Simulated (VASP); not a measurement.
Set up this calculation in VASP 6.6.1, as the native input.

```
Task                   : relaxation of cell and atoms
Functional             : PBE
Potentials or basis    : VASP PAW PBE potentials, release 64 (Be, Se)
Cutoff                 : 600 eV
k mesh                 : 12 × 12 × 6
Occupations            : fermi-dirac, width 0.02 eV
Spin                   : no spin polarisation
Dipole correction      : no
Further INCAR settings : ALGO = Normal; EDIFF = 1e-06; IBRION = 2; EDIFFG = -0.005; NSW = 80; ISIF = 3
```

The structure of BeSe lies in POSCAR:

```
BeSe
1.0
    3.5852332465      0.0000000000      0.0000000000
   -1.7926166233      3.1049030700      0.0000000000
    0.0000000000      0.0000000000      4.4813034000
Be Se
2 2
Direct
    0.3333333333      0.6666666667      0.2500000000
    0.6666666667      0.3333333333      0.7500000000
    0.6666666667      0.3333333333      0.2500000000
    0.3333333333      0.6666666667      0.7500000000
```

The cell was built by a generator and needn't be a form met in nature.

These files were run (other wordings do the same):

INCAR

```
SYSTEM = BeSe
  PREC = Accurate
  ENCUT = 600
  EDIFF = 1E-6
  ISMEAR = -1
  SIGMA = 0.02
  LREAL = .FALSE.
  LASPH = .TRUE.
  NELM = 100
  ALGO = Normal
  ISIF = 3
  LWAVE = .FALSE.
  LCHARG = .FALSE.
  GGA = PE
  IBRION = 2
  NSW = 80
  EDIFFG = -0.005
```

KPOINTS

```
regular mesh
0
G
  12 12 6
  0 0 0
```

Potentials or basis: VASP PAW PBE potentials, release 64 (Be, Se).

Command:

```console
$ cat potpaw_PBE.64/Be/POTCAR potpaw_PBE.64/Se/POTCAR > POTCAR
$ mpirun -np 1 vasp_std > vasp.out
```

Results of the run:

```
Relaxed volume                         : 22.32 Å³/atom
Relaxed cell                           : a = 3.681 Å, b = 3.681 Å, c = 7.608 Å, α = 90.00°, β = 90.00°, γ = 120.00°
Space group after relaxing (to 0.05 Å) : P6_3/mmc (No. 194)
Energy gained by relaxing              : 751.2 meV/atom
Ionic steps                            : 19
Pressure after relaxing                : 0.0 GPa
Band gap on the k mesh                 : 3.44 eV, indirect (least direct gap 3.65 eV)
```

Caveat: the volume moved by over 15 % at a fixed basis, so the end points are rough; this functional lacks dispersion, which binds the layers, so the pressure and a relaxed spacing across them are unreliable, and here the layers came unbound.

Run time: 5.7 min on 1 thread of Intel(R) Xeon(R) 6975P-C (Granite Rapids), with other jobs on the host, peak memory 0.21 GiB.
